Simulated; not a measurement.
# Structure optimisation: potassium, omega (AlB2-type)

Theory: DFT, PBE, plane waves (420 eV) with PAW, scalar-relativistic.

k-point mesh 5×5×7, Fermi-Dirac smearing 0.1 eV, no spin polarisation. Cell and atoms relax.

Starting structure:

```yaml
crystal:
  lattice:
    - [7.3867433931, 0.0, 0.0]
    - [-3.6933716966, 6.3971074297, 0.0]
    - [0.0, 0.0, 4.5280737]
  atoms:
    - { symbol: K, position: [0.0, 0.0, 0.0] }
    - { symbol: K, position: [0.3333333333, 0.6666666667, 0.5] }
    - { symbol: K, position: [0.6666666667, 0.3333333333, 0.5] }
hamiltonian:
  xc: pbe
  pseudopotentials:
    kind: paw
    paw:
      K: "pseudopotentials/K.paw"
basis:
  ecutwfc: 420
  fft_grid_basis: typed
kpoints:
  mp_grid: { grid: [5, 5, 7], shift: [0, 0, 0] }
magnetization:
  spin_polarized: false
scf:
  occupations: { method: fermi_dirac, width: 0.1 }
relax:
  max_steps: 60
  f_tol: 0.01
  cell: {}
```

Task: The pressure at the start is 0.2 GPa. By how much does the volume change?

Result: From 71.32 to 74.21 Å³ per atom, 4.1 %. The final cell has a = 7.554 Å, c = 4.505 Å (c/a = 0.596).

Task: How much energy does the relaxation gain?

Result: 2.5 meV per atom.

Path of the relaxation (the plane waves are chosen anew near the end, which can shift the energy a little):

```
step  E − E(final) (meV/atom)  V (Å³/atom)  P (GPa)  max force (eV/Å)
   0                     2.47       71.323     0.16             0.000
   1                     1.87       71.711     0.14             0.000
   2                     0.01       74.215     0.01             0.000
   3                     0.00       74.215     0.01             0.000
```

Run time: the PBE relaxation behind this (3 atoms in its input) needed 20 s of wall time on one thread (processor not recorded). The program was a development build.
